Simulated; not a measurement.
## TiW: vibrational free energy, entropy and heat capacity

The calculation used an electronic-structure code, DFT PBE, scalar-relativistic, plane waves, PAW. Settings: 420 eV plane-wave cutoff, Γ-centred 10×10×10 mesh, Gaussian smearing of 0.10 eV. No spin polarisation. Phonons by linear response, acoustic sum rule imposed.

Relaxed structure:
Space group Fd-3m:1 (No. 227). a = 6.379 Å, b = 6.379 Å, c = 6.379 Å, α = 90.00°, β = 90.00°, γ = 90.00°
```
atom  site  symmetry       x       y       z
  Ti    8a      -43m  0.5000  0.0000  0.5000
   W    8b      -43m  0.2500  0.7500  0.2500
```

The cell was found from a structure generator's guess, not taken from experiment. In a metal, frequencies and elastic constants depend on the k mesh and the smearing, soft modes and shear constants most. Spin–orbit coupling is left out, which matters for heavy elements. The q mesh is coarse, so values between its points are rough.

Force constants from linear response on a 2×2×2 q mesh, interpolated to a fine mesh.

Phonon density of states, in bins of 5 cm⁻¹:
```
bin centre (cm⁻¹)  share of modes (%)
              2.5                 0.0
              7.5                 0.0
             12.5                 0.0
             17.5                 0.1
             22.5                 0.1
             27.5                 0.2
             32.5                 0.2
             37.5                 0.3
             42.5                 0.4
             47.5                 0.4
             52.5                 0.5
             57.5                 0.6
             62.5                 0.7
             67.5                 0.8
             72.5                 0.9
             77.5                 1.0
             82.5                 1.2
             87.5                 1.5
             92.5                 1.7
             97.5                 2.0
            102.5                 2.3
            107.5                 3.0
            112.5                 3.6
            117.5                 4.9
            122.5                 6.7
            127.5                 3.5
            132.5                 4.4
            137.5                 5.4
            142.5                 2.1
            147.5                 1.1
            152.5                 0.2
            157.5                 2.0
            162.5                 6.5
            167.5                 5.8
            172.5                 2.2
            177.5                 1.6
            182.5                 1.6
            187.5                 1.0
            192.5                 0.8
            197.5                 0.7
            202.5                 0.7
            207.5                 0.6
            212.5                 0.6
            217.5                 0.5
            222.5                 0.7
            227.5                 6.6
            232.5                 7.2
            237.5                 6.0
            242.5                 3.9
            247.5                 1.2
            252.5                 0.0
```

Question: How much zero-point energy does an atom carry?

Answer: 29.4 meV.

Question: How large are the vibrational entropy and heat capacity at 300 K?

Answer: S = 4.12 k_B and C_V = 2.85 k_B per atom, 95 % of the Dulong–Petit value.

Question: Tabulate them against temperature.

Answer:
```csv
T (K),F_vib (meV/atom),S (k_B/atom),C_V (k_B/atom)
100,25.3,1.36,1.97
200,6.0,3.00,2.67
300,-25.0,4.12,2.85
400,-64.2,4.95,2.91
500,-109.8,5.61,2.94
600,-160.5,6.14,2.96
700,-215.5,6.60,2.97
800,-274.1,7.00,2.98
900,-336.0,7.35,2.98
1000,-400.7,7.66,2.99
```

The PBE phonon run behind this took 81 s of wall time on 3 threads of Intel Xeon Platinum 8488C (Sapphire Rapids), with a peak memory of 1.7 GiB. The command was `dft run input.yaml --threads 3 --pin off --max-ram 7680MiB --backend cpu --events-out ev --progress --plain --runs-dir out`. The host was shared with other jobs. The program was a development build.
